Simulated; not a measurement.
# RbLaS2: the cost of one run

Method: DFT, r2SCAN, no spin polarisation, plane waves, PAW.

### 1 The cell

Symmetry: R-3m, No. 166, trigonal system. The conventional cell has a = 4.301 Å, b = 4.301 Å, c = 23.189 Å, α = 90.00°, β = 90.00°, γ = 120.00°. S (site symmetry 3m) has 3 La at 2.94 Å and 3 Rb at 3.38 Å as nearest neighbours. Around La (site symmetry -3m) lie 6 S at 2.94 Å. Rb (site symmetry -3m) has 6 S at 3.38 Å as nearest neighbours.

As a file:

```xyz
4
Lattice="2.1504 3.7246 0.0000 -2.1504 3.7246 0.0000 -2.1504 1.2415 7.7298" Properties=species:S:1:pos:R:3 pbc="T T T"
S    -2.1504    3.7246    5.4379
S     0.0000    4.9661    2.2919
La    0.0000    2.4830    3.8649
Rb    0.0000    0.0000    0.0000
```

The run starts from a saved solution of this cell (checkpoint.read), perhaps found on another mesh.

### 2 The calculation

The input, input.yaml:

```yaml
crystal:
  lattice:
    - [2.150384, 3.724572, 0.0]
    - [-2.150384, 3.724572, 0.0]
    - [-2.150384, 1.241521, 7.729807]
  atoms:
    - { symbol: S, position: [0.2345, 0.531, 0.7035] }
    - { symbol: S, position: [0.7655, 0.469, 0.2965] }
    - { symbol: La, position: [0.5, 0.0, 0.5] }
    - { symbol: Rb, position: [0.0, 0.0, 0.0] }
  symmetry: { tolerance: 0.0003 }
kpoints:
  mp_grid: { grid: [7, 7, 7], shift: [0, 0, 0] }
  band_path:
    path:
      - [0.0, 0.0, 0.0]
      - [0.0, 0.0, 0.5]
      - [0.31613517, -0.31613517, 0.18386483]
      - [0.31613517, -0.36772965, -0.18386483]
      - [0.5, 0.0, 0.0]
      - [0.0, 0.0, 0.0]
      - [0.34193241, -0.34193241, -0.34193241]
      - [0.31613517, -0.34193241, 0.0]
      - [0.0, -0.5, 0.0]
      - [0.0, 0.0, 0.0]
    npoints: 6
magnetization:
  spin_polarized: false
scf:
  occupations: { method: fermi_dirac }
  lower_state_search: "off"
  max_iter: 200
hamiltonian:
  pseudopotentials: { kind: paw }
  xc: r2scan
basis:
  ecutwfc: 500
  fft_grid_basis: typed
output:
  forces: true
  stress: true
  eigenvalues: true
  bader: true
  populations: true
  elf: true
  write_potential: true
  volumetric_format: npy
  dos:
    e_range: [-12, 8]
    de: 0.05
    projected: { site_lists: { La: [La], Rb: [Rb], S: [S] } }
checkpoint:
  read: saved_state
```

What time and memory should one allow on 1 thread of an x86-64 CPU, shared host?

About 28 s, with a peak of 0.75 GiB.
